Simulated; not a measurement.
# Zr, dhcp: geometry optimisation

All numbers below come from DFT, PBE, plane waves (420 eV) with PAW, scalar-relativistic.

k-point mesh 11×11×3, Fermi-Dirac smearing 0.1 eV, no spin polarisation. Cell and atoms relax.

Starting structure:

```yaml
crystal:
  lattice:
    - [3.2050642256, 0.0, 0.0]
    - [-1.6025321128, 2.7756670401, 0.0]
    - [0.0, 0.0, 10.4677397607]
  atoms:
    - { symbol: Zr, position: [0.0, 0.0, 0.0] }
    - { symbol: Zr, position: [0.0, 0.0, 0.5] }
    - { symbol: Zr, position: [0.3333333333, 0.6666666667, 0.25] }
    - { symbol: Zr, position: [0.6666666667, 0.3333333333, 0.75] }
hamiltonian:
  xc: pbe
  pseudopotentials:
    kind: paw
    paw:
      Zr: "pseudopotentials/Zr.paw"
basis:
  ecutwfc: 420
  fft_grid_basis: typed
kpoints:
  mp_grid: { grid: [11, 11, 3], shift: [0, 0, 0] }
magnetization:
  spin_polarized: false
scf:
  occupations: { method: fermi_dirac, width: 0.1 }
relax:
  max_steps: 60
  f_tol: 0.01
  cell: {}
```

Question: The pressure at the start is 0.5 GPa. By how much does the volume change?

Answer: From 23.28 to 23.42 Å³ per atom, 0.6 %. The final cell has a = 3.220 Å, c = 10.434 Å (c/a = 3.240).

Question: How much energy does the relaxation gain?

Answer: 0.4 meV per atom.

Run time: the PBE relaxation behind this (4 atoms in its input) took 39 s on one thread of Intel Xeon Platinum 8259CL (Skylake/Cascade Lake). Launch command: `dft run input.yaml --threads 1 --pin off --max-ram 3584MiB --backend cpu --events-out ev --progress --plain --runs-dir out`. The host was shared with other jobs. The program was a development build.
